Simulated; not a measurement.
Al$_{5}$Si$_{3}$: input and output of an SCF run

We look at Al$_{5}$Si$_{3}$: a thin unrelaxed slab with vacuum, with 16 atoms per cell.

Computed with DFT, PBEsol, PAW, plane waves, scalar-relativistic in a development build ahead of 0.2.0.

Input:

```yaml
crystal:
  lattice:
    - [4.781373, 0.0, 0.0]
    - [-2.347746, -6.777614, 0.0]
    - [0.0, 0.0, 19.72986]
  atoms:
    - { symbol: Si, position: [0.090231, 0.039128, 0.150921] }
    - { symbol: Si, position: [0.584335, 0.975163, 0.142654] }
    - { symbol: Si, position: [0.721098, 0.836449, 0.302414] }
    - { symbol: Si, position: [0.101394, 0.447629, 0.201205] }
    - { symbol: Si, position: [0.452205, 0.175982, 0.312873] }
    - { symbol: Si, position: [0.587137, 0.473065, 0.08676] }
    - { symbol: Al, position: [0.952354, 0.306531, 0.085789] }
    - { symbol: Al, position: [0.738056, 0.851348, 0.022181] }
    - { symbol: Al, position: [0.571049, 0.696153, 0.198623] }
    - { symbol: Al, position: [0.960121, 0.180143, 0.225428] }
    - { symbol: Al, position: [0.222098, 0.829883, 0.254049] }
    - { symbol: Al, position: [0.124937, 0.700871, 0.073102] }
    - { symbol: Al, position: [0.438465, 0.090024, 0.029485] }
    - { symbol: Al, position: [0.398023, 0.335175, 0.197262] }
    - { symbol: Al, position: [0.852029, 0.522343, 0.307068] }
    - { symbol: Al, position: [0.385685, 0.539153, 0.314534] }
hamiltonian:
  xc: pbesol
  pseudopotentials: { kind: paw }
basis:
  ecutwfc: 420
kpoints:
  mp_grid: { grid: [3, 2, 1] }
scf:
  occupations: { method: fermi_dirac, width: 0.1 }
  lower_state_search: "off"
  max_iter: 100
output:
  forces: true
  stress: false
```

The run was started with:
```sh
dft run input.yaml --threads 2 --pin off --max-ram 5120MiB --backend cpu --events-out ev --progress --plain --runs-dir out
```

Program output, abridged:

```
Pseudopotentials: kind: paw
Pseudopotential: Si, paw, valence charge 4, recommended cutoff 420 eV (normal), Si.paw
Pseudopotential: Al, paw, valence charge 3, recommended cutoff 420 eV (normal), Al.paw
Functional definition: PBEsol
Crystal: 16 atoms, lattice volume = 639.372 Å³
Basis set: ecut = 420 eV, 12413 PW (Γ), exchange–correlation on 64×96×270 points (8 copies of the dense FFT grid, shifted against one another)
Bands: 43, of which v1, the nominal top of the filled ones, is band 27 counted from 1 (26 counted from 0)
Symmetry: 1 space group operations
Space group: P1 (ITA 1), of the structure as read, at distance tolerance 8.6e-5 Å
k-points: 4 of 6 (time reversal used)
Non-local potential: Si, projectors of the file, l = 0: 2, l = 1: 2, l = 2: 2
Non-local potential: Al, projectors of the file, l = 0: 2, l = 1: 2, l = 2: 1
PAW frozen core: Si, regenerated for the run's functional, and the local potential with it (the file was generated under x = pbe(κ = 0.804, μ = 0.2195149727645171), c = pbe(β = 0.06672455060314922))
PAW frozen core: Al, regenerated for the run's functional, and the local potential with it (the file was generated under x = pbe(κ = 0.804, μ = 0.2195149727645171), c = pbe(β = 0.06672455060314922))
Initial density: superposition of atomic densities (neutral atoms: chi_scale 0, normalization atom), corrected by the library's trained network
Initial wavefunctions: pseudopotential atomic-orbital guess
Functional: x = pbesol(κ = 0.804, μ = 0.12345679012345678), c = pbesol(β = 0.046)
SCF iter   1: F=—  HF=-8956.951077 eV  |F-HF|=—  |Δ(HF+E_count)|=         —  Δρ=3.48e-3  dr2=3.73e-1  ethr=1.77e-3  ⟨swp⟩=11.5  Hψ=1194  notcnv=0  defer=1
preconditioner: auto → LDOS  [metal: Δε(μ)=0.090 eV  Ē_g=7.148 eV  σ=0.100 eV  W_gap=0.22  n_scr=56 (ndim 8)  ℏωp=10.8 eV  f_vac=0.502  D(μ)=7.72/eV (n_scr^D=34)  β→1.0]
SCF iter   2: F=—  HF=-8956.902280 eV  |F-HF|=—  |Δ(HF+E_count)|=   4.88e-2  Δρ=1.94e-3  dr2=5.84e-2  ethr=6.90e-4  ⟨swp⟩=3.8  Hψ=369  notcnv=0  defer=4
SCF iter   3: F=—  HF=-8956.891411 eV  |F-HF|=—  |Δ(HF+E_count)|=   1.09e-2  Δρ=6.97e-4  dr2=1.60e-2  ethr=1.08e-4  ⟨swp⟩=3.0  Hψ=387  notcnv=0  defer=4
SCF iter   4: F=—  HF=-8956.889162 eV  |F-HF|=—  |Δ(HF+E_count)|=   2.25e-3  Δρ=2.19e-4  dr2=1.72e-3  ethr=2.97e-5  ⟨swp⟩=2.0  Hψ=247  notcnv=0  defer=4
SCF iter   5: F=—  HF=-8956.888953 eV  |F-HF|=—  |Δ(HF+E_count)|=   2.10e-4  Δρ=6.17e-5  dr2=8.40e-5  ethr=3.19e-6  ⟨swp⟩=2.2  Hψ=274  notcnv=0  defer=4
SCF iter   6: F=—  HF=-8956.889054 eV  |F-HF|=—  |Δ(HF+E_count)|=   1.01e-4  Δρ=1.92e-5  dr2=6.18e-6  ethr=1.56e-7  ⟨swp⟩=2.5  Hψ=298  notcnv=0  defer=4
SCF iter   7: F=—  HF=-8956.889055 eV  |F-HF|=—  |Δ(HF+E_count)|=   1.24e-6  Δρ=6.44e-6  dr2=6.16e-7  ethr=1.14e-8  ⟨swp⟩=3.0  Hψ=315  notcnv=0  defer=4
SCF iter   8: F=-8956.889055 eV  HF=-8956.889055 eV  |F-HF|=2.23e-8  |Δ(HF+E_count)|=   3.34e-7  Δρ=1.93e-6  dr2=5.08e-8  ethr=1.85e-10  ⟨swp⟩=5.5  Hψ=659  notcnv=0
SCF 1 converged in 8 iterations: F = -8956.889055 eV  dr2 = 5.08e-8
  greatest PAW one-centre occupation: 0.729 electrons in one spin orbital (limit 2), on the Si atom at site 3 (counted from 0), in its partial waves of l = 0
SCF converged after 8 iterations
Free energy (F): -8956.889055 eV
Harris-Foulkes:  -8956.889055 eV  (|F-HF|=2.23e-8)
Internal energy: -8956.635745 eV  (E = F + TS)
E sigma→0 (E₀):  -8956.762400 eV
Entropy (-TS):   -0.253310 eV (-15.832 meV/atom)
Fermi energy:    0.788596 eV
--- Per-component energies (eV) ---
  E_band       = -222.749530
  E_kinetic    = 504.317901
  E_local      = -11375.601296  (includes V_loc(G=0)·N_el)
  E_nonlocal   = 279.393050
  E_hartree    = 5505.032437
  E_xc         = -733.919659
  E_vxc        = -586.370543  (∫ρ·V_xc dr)
  E_paw        = -7545.047495  (= ΣΔE_a)
  E_vpaw       = -54.562816  (= ΣTr[D̂ρ^β])
  E_aug_tail   = 0.000013  (compensation charges beyond the density's cutoff)
  E_ewald      = 4408.808549
  E_core_change = 0.380754  (= ΣΔE_core)
  E_smearing   = -0.253310  (= −TS)
  E_closure    = -0.000000  (closes the sum)
  Σ components = -8956.889055   (vs F -8956.889055, Δ=0.00e0)
--- Forces (eV/Å), atoms counted from 1 ---
  atom   1  Si     4.22969946     5.17756465    -5.83375452
  atom   2  Si    -1.65249293    -1.18599934    -0.70011627
  atom   3  Si     1.49507204    -3.14684903     1.87939190
  atom   4  Si   -11.51327787   -15.86560077    -2.13934189
  atom   5  Si     0.04365612     0.02629230     0.05180016
  atom   6  Si    -0.96352921    -0.68165643    -1.16642439
  atom   7  Al     1.16523341     0.58410611    -0.74111219
  atom   8  Al     0.24164790    -0.00289067     0.26622316
  atom   9  Al     2.17751905     0.71283659    -2.29095422
  atom  10  Al    -7.30835842     9.13339057     9.79766133
  atom  11  Al    -1.13831413    -1.31675466    -0.33187185
  atom  12  Al     0.62861071    -0.30147165     0.40720497
  atom  13  Al    -1.32355817    -0.15395736    -0.11117806
  atom  14  Al    15.19809168     3.37294569    -0.90652862
  atom  15  Al     1.99587954     1.14852091     0.26789077
  atom  16  Al    -3.27580757     2.49954140     1.55111834
  max |Σ_I F_I| component: 7.16e-5 eV/Å
```

The run took 5.4 s on 2 threads of Arm Neoverse V1, on a shared host, peak memory 0.65 GiB.
